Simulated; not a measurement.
Level of theory: DFT PBE, scalar-relativistic, plane waves, PAW. Settings: cutoff 420 eV, Γ-centred meshes spaced at most about 0.3 Å⁻¹, and about 0.25 Å⁻¹ or finer for metals (2π included), Gaussian smearing. No spin polarisation.

These are static total energies at zero pressure.

Two relaxed structures of Be₄Se:

A.

```
CELL_PARAMETERS angstrom
4.23488 0.00000 0.00000
0.00000 4.23488 0.00000
0.00000 0.00000 5.35136
ATOMIC_POSITIONS crystal
Be 0.25276 0.00000 0.85113
Be 0.74724 0.00000 0.85113
Be 0.00000 0.74724 0.14887
Be 0.00000 0.25276 0.14887
Se 0.00000 0.00000 0.50000
```

B.

```
CELL_PARAMETERS angstrom
3.99993 0.00000 0.00000
0.00000 3.99993 0.00000
0.00000 0.00000 3.99993
ATOMIC_POSITIONS crystal
Be 0.30864 0.30864 0.30864
Be 0.69136 0.69136 0.30864
Be 0.69136 0.30864 0.69136
Be 0.30864 0.69136 0.69136
Se 0.00000 0.00000 0.00000
```

Task: Which is lower in energy, and by how much?

Result: B is lower, by 187 meV/atom. A has space group P-4m2 (No. 115), 19.2 Å³/atom and a gap of 0.25 eV on its mesh; B has space group P-43m (No. 215), 12.8 Å³/atom and no gap. The denser one is the lower, and pressure would at first widen the difference. Even the lower one lies +0.40 eV/atom against the reference forms of the elements (uncorrected), so neither is stable at this level. In A, Be has 4 Be at 2.09–2.20 Å and 1 Se at 2.16 Å; around Se lie 4 Be at 2.16 Å. In B, Be is surrounded by 1 Se at 2.14 Å and 3 Be at 2.16 Å; Se is surrounded by 4 Be at 2.14 Å. Both come from invented guesses. Shaken at random and relaxed again, A falls into a cell with space group C222_1 (No. 20), 0.31 eV/atom lower and the lowest form computed, so it is a saddle point or a shallow minimum.

Kohn–Sham gaps at this level usually fall short of measured ones. Cells without such a test can be saddle points. Some candidate types were left out of the draw beforehand, so a known form may be missing.
